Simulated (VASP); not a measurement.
NiS2:

```
Ni S
1.0
     1.71170    0.98825    5.17512
    -1.71170    0.98825    5.17512
     0.00000   -1.97650    5.17512
Ni S
1 2
Cartesian
  0.0000 0.0000 0.0000
  0.0000 0.0000 3.9124
  0.0000 0.0000 11.6130
```

The cell was built by a generator and needn't be a form met in nature.

Base run:

| Item | Value |
| --- | --- |
| Program | VASP 6.6.1 |
| Functional | PBEsol |
| Potentials or basis | VASP PAW PBE potentials, release 64 (Ni, S) |
| Cutoff | 520 eV |
| k mesh | 6 × 6 × 6 |
| Occupations | gaussian, width 0.05 eV |
| Spin | collinear spin, zero start |
| Starting moments | [0.0, 0.0, 0.0] μB |

Its results: band gap on the k mesh none (metal or under the smearing width); pressure -12.5 GPa; net moment 0.00 μB per cell; largest force 1.464 eV/Å.

The run is repeated on the same cell with these changes: further incar settings from ALGO = Normal; EDIFF = 1e-06; NBANDS = 22 to ALGO = Normal; EDIFF = 1e-06; hubbard terms from none to Ni d U = 6 eV. What comes out?

Band gap on the k mesh none (metal or under the smearing width); pressure -14.3 GPa; net moment 0.00 μB per cell; largest force 1.557 eV/Å.

Caveats: the PAW data sets were made with another functional, which shifts forces and pressure a little.

Wall times with 3 atoms in the input: PBEsol+U single point, 76 s; PBEsol single point, 1.8 min. They ran on one MPI rank of Intel Xeon Platinum 8488C (Sapphire Rapids). Launch command: `mpirun -np 1 vasp_std > vasp.out`. The times give a sense of scale, and aren't a controlled comparison. The hosts were shared with other jobs, which can slow a run.
